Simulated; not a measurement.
The calculation used an electronic-structure code, DFT PBE, scalar-relativistic, plane waves, PAW. Cutoff 420 eV, Γ-centred meshes of about 0.25 Å⁻¹ or finer for metals and 0.3 Å⁻¹ for insulators (2π included), Gaussian smearing. No spin polarisation.

Temperature and zero-point effects are left out.

Two forms of Sc2GaBiO2 were relaxed alike.

A. Space group P-3m1 (No. 164), trigonal, a = 3.436 Å, c = 11.688 Å. Sc is surrounded by 3 O at 2.02 Å, 3 Bi at 3.29 Å, 6 Sc at 3.44 Å and 3 Ga at 3.79 Å; around Ga lie 6 Ga at 3.44 Å, 6 O at 3.45 Å and 6 Sc at 3.79 Å; around Bi lie 6 Sc at 3.29 Å, 6 Bi at 3.44 Å and 6 O at 3.61 Å; O has 3 Sc at 2.02 Å, 6 O at 3.44 Å, 3 Ga at 3.45 Å and 3 Bi at 3.61 Å.

B. Space group P3m1 (No. 156), trigonal, a = 3.463 Å, c = 10.777 Å. Sc on its first site has 3 O at 2.12 Å, 3 Ga at 3.01 Å and 9 Sc at 3.46–3.50 Å; around Sc on its second site lie 3 O at 2.01 Å, 1 O at 2.16 Å, 1 Bi at 3.37 Å and 9 Sc at 3.46–3.50 Å; Ga is surrounded by 3 Sc at 3.01 Å, 3 Bi at 3.04 Å, 6 Ga at 3.46 Å and 3 O at 3.57 Å; Bi has 3 Ga at 3.04 Å, 1 Sc at 3.37 Å, 6 Bi at 3.46 Å and 3 O at 3.79 Å; O on its first site is surrounded by 3 Sc at 2.01 Å, 3 O at 3.06 Å, 6 O at 3.46 Å, 3 Sc at 3.62 Å and 3 Bi at 3.79 Å; 1 more site not described.

Question: Which is lower in energy, and by how much?

Answer: B is lower, by 82 meV/atom. A has space group P-3m1 (No. 164), 19.9 Å³/atom and no gap on its mesh; B has space group P3m1 (No. 156), 18.7 Å³/atom and no gap. Counting O atoms around Bi, Ga and Sc (those within 1.25 times the shortest such distance or 1.15 times the sum of covalent radii; the shortest distance is added where it is long for a bond; a slash parts the counts of unlike sites), A has Sc 3, Ga 6 from 3.5 Å, Bi 6 from 3.6 Å and B has Sc 3/4, Ga 3 from 3.6 Å, Bi 3 from 3.8 Å. Both come from trial cells of a structure search, whose lowest cell (P4mm, 17.4 Å³/atom) lies 146 meV/atom below the lower of the two.

Weakly bound directions are ill-defined at this level, which has no dispersion term (P-3m1), and this can change margins and order among such cells. Spin–orbit coupling, which can matter for Bi, is left out. Trial moments fell under 0.15 μB along the way in P-3m1 and P3m1; another start might hold them. Cells relaxed within their symmetry can be saddle points. Some types were kept out of the candidates beforehand, so the set may lack a known form.

Wall times with 6 atoms in the input, where recorded: PBE single point (2 runs), 34 to 56 s each; PBE cell relaxation (3 runs), 5.9 to 7.8 min each. They ran on one thread of Intel Xeon at 2.5 GHz (Skylake/Cascade Lake). Launch command: `dft run input.yaml --threads 1 --pin off --max-ram 2560MiB --backend cpu --events-out ev --progress --plain --runs-dir out`. Each time covers all that its run computed. The hosts were shared with other jobs. The program was a development build.
